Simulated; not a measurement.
## Notes on YbZnCu₄

```
CELL_PARAMETERS angstrom
0.00000 3.45860 3.45860
3.45860 0.00000 3.45860
3.45860 3.45860 0.00000
ATOMIC_POSITIONS crystal
Cu 0.37413 0.37413 0.37413
Cu 0.87761 0.37413 0.37413
Cu 0.37413 0.37413 0.87761
Cu 0.37413 0.87761 0.37413
Zn 0.00000 0.00000 0.00000
Yb 0.75000 0.75000 0.75000
```

The numbers come from plane-wave PAW DFT: PBE, collinear spin, 420 eV, 6×6×6 Γ-centred k points, fermi-dirac occupations (width 0.0474 eV). Nothing was relaxed.

The state carries no moments; the state need not be the lowest.

Charges: Bader charges in e: Yb +1.27, Zn -0.01, Cu -0.31. In the mean Yb gives up most and Cu takes most.
Contacts: Cu–Cu at 2.43 Å: least valence density 0.34 e/Å³ and ELF 0.24 there. Zn–Cu at 2.87 Å: least valence density 0.19 e/Å³ and ELF 0.29 there. Yb–Cu at 2.87 Å: least valence density 0.19 e/Å³ and ELF 0.13 there. Both are smooth PAW fields, read partly inside the augmentation spheres.
Stress: The pressure is 9.3 GPa (compression positive), so with the atoms held at these fractions the cell would first expand.
Formation energy: -0.13 eV an atom against the elements' usual phases (free molecules for gases, crystals otherwise, with no correction for O₂ or N₂), so it is bound against them; other compounds may still compete. Relaxing would lower it.
At the Fermi level: It is a metal, with about 5.2 states/eV a cell as the mean within 0.25 eV of the Fermi level, mostly Yb f (35 %), Yb d (21 %) and Cu d (14 %).

Origin: a known structure type with other elements, at an estimated volume, so it need not be a known compound. Caveats: f levels without a U or exact exchange are poorly placed.

Time and hardware: the run behind this (6 atoms in its input) took 93 s of wall time on one thread (processor not recorded). The program was a development build.
